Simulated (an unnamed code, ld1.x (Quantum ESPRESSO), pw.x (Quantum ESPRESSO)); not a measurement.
**From atom to crystal: RRKJ potential for aluminium (Al)**

```
Element                 : aluminium
Generator               : ld1.x (Quantum ESPRESSO) 7.5
Type                    : norm-conserving RRKJ (Kleinman–Bylander form)
Functional              : PBE
Relativity              : scalar-relativistic
Frozen core             : [Ne]
Valence charge          : 3
Reference configuration : 3s2 3p1
Partial waves           : 3p (bound): rc 2.85 bohr; 3d channel at 0.05 Ry: rc 2.45 bohr; 3s (bound): rc 2.20 bohr
Local potential         : the s channel
Core correction         : a·sin(br)/r model core, default radius (core density twice the valence density)
```

Crystal test: fcc Al in pw.x 7.5, no spin, 14³ k-points, Fermi–Dirac smearing 0.01 Ry, cutoffs 50/200 Ry. The reference is all-electron LAPW (unnamed code) with the same functional, mesh and smearing; V0 and B0 come from Birch–Murnaghan fits to the pressures at five volumes. Errors are pseudo minus all-electron; Δ is the rms difference of the E(V) curves that follow from these fits, minima aligned, over ±6 % about the mean V0. Mesh and smearing are coarse, so the numbers serve the comparison and aren't converged zero-temperature values; the lattice is a test structure that the element need not adopt.

All-electron: a0 = 4.040 Å (V0 = 16.49 Å³/atom), B0 = 76.6 GPa.

Q: How far does the potential miss the all-electron equation of state?

A: mean pressure error (GPa): -1.03; a0 (Å): 4.022; a0 error (%): -0.46; B0 error (%): +0.6; Δ (meV/atom): 3.8. The largest radius (2.85 bohr) exceeds half the bond length (2.70 bohr), so the spheres overlap, which is one possible source of error among others.

```csv
V (Å³/atom),P all-electron (GPa),P pseudo (GPa)
15.701,4.22,2.96
16.114,1.87,0.74
16.527,-0.17,-1.18
16.940,-1.94,-2.85
17.353,-3.46,-4.29
```

Q: At the middle volume, how do free energy and pressure move when the wave cutoff is lowered (ecutrho kept at four times it)?

A:

```tsv
cutoff (Ry)	shift of F (meV/atom)	shift of P (GPa)
22	+22.2	-0.48
30	+4.7	+0.14
40	+1.2	+0.09
```

The run at the middle volume (104 k-points, 6 iterations) took about 4.1 s on one core of a shared host (Intel(R) Xeon(R) Platinum 8488C, 192 threads, 1488 GiB, load 70).
